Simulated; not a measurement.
Ta₂SiN₂ under compression: one row to predict

It was reached by relaxing an invented guess, and it needn't be the stable form of this composition.

All numbers below come from DFT PBE, scalar-relativistic, plane waves, PAW. Plane waves to 420 eV, a 12×12×4 mesh through Γ for the 10-atom cell and 0.10 eV Gaussian smearing; no spin polarisation.

```cif
data_structure
_symmetry_space_group_name_H-M 'P6_3/mmc'
_symmetry_Int_Tables_number 194
_cell_length_a 3.4820
_cell_length_b 3.4820
_cell_length_c 12.7758
_cell_angle_alpha 90.000
_cell_angle_beta 90.000
_cell_angle_gamma 120.000
_cell_volume 134.14
loop_
_atom_site_label
_atom_site_type_symbol
_atom_site_symmetry_multiplicity
_atom_site_Wyckoff_symbol
_atom_site_fract_x
_atom_site_fract_y
_atom_site_fract_z
_atom_site_occupancy
Ta1 Ta 4 f 0.33333 0.66667 0.89327 1
Si1 Si 2 b 0.00000 0.00000 0.25000 1
N1 N 4 f 0.33333 0.66667 0.06509 1
```

The cell was set to several volumes, with shape and atoms relaxed at each where symmetry leaves them free. Pressure is positive in compression, and energies count from the lowest row. No row has a gap on its mesh.

```
row  V (Å³/atom)  P (GPa)  ΔE (meV/atom)
  1       11.805    35.72          160.2
  2       12.207    24.53           84.9
  3       12.610        ?              ?
  4       13.012     6.88            8.4
  5       13.414    -0.03            0.0
  6       13.817    -5.90            7.6
  7       14.219   -10.83           28.9
  8       14.756   -16.14           74.6
```

Question: Find B = −V·ΔP/ΔV from rows 4 and 6 and from rows 1 and 2, and from the two its slope B′ and its value B0 at zero pressure.

Answer: Rows 4 and 6 give −(13.012 + 13.817)/2 × (-5.90 − (6.88))/(13.817 − 13.012) = 213.0 GPa at a mean pressure of 0.49 GPa. Rows 1 and 2 give −(11.805 + 12.207)/2 × (24.53 − (35.72))/(12.207 − 11.805) = 334.2 GPa at a mean pressure of 30.12 GPa. So B′ = (334.2 − 213.0)/(30.12 − (0.49)) = 4.09 and B0 = 213.0 − 4.09 × (0.49) = 211.0 GPa. A third-order Birch–Murnaghan fit to all the energies gives B0 = 211.3 GPa and B′ = 4.4.

Question: Estimate the pressure and energy of row 3.

Answer: From row 5, V0 = 13.414 × (1 + (-0.03)/211.0) = 13.412 Å³/atom. Murnaghan's form P = (B0/B′)·[(V0/V)^B′ − 1] gives (211.0/4.09) × [(13.412/12.610)^4.09 − 1] = 14.80 GPa; the computed pressure is 15.00 GPa, so the estimate is off by -0.20 GPa. The work of compression from row 4, with the mean of the two pressures, gives ΔE = 8.4 + (14.80 + 6.88)/2 × (13.012 − 12.610)/160.2 × 1000 = 35.6 meV/atom (1 eV/Å³ = 160.2 GPa); the computed value is 35.6 meV/atom.

These runs have no spin–orbit coupling, which can matter for Ta. All volumes keep the k mesh of the relaxed cell. A later test with randomly moved atoms came back to the same energy, though modes that don't fit the test's cell weren't probed.

Wall-clock times with 10 atoms in the input, where recorded: PBE cell relaxation (2 runs), 60 s to 6 min each; PBE fixed-volume relaxation (7 runs), 2.9 to 5.3 min each. They ran on one thread of Intel Xeon at 2.5 GHz (Skylake/Cascade Lake). Launch command: `dft run input.yaml --threads 1 --pin off --max-ram 2560MiB --backend cpu --events-out ev --progress --plain --runs-dir out`. This isn't a like-for-like benchmark. The hosts were shared with other jobs. The program was a development build.
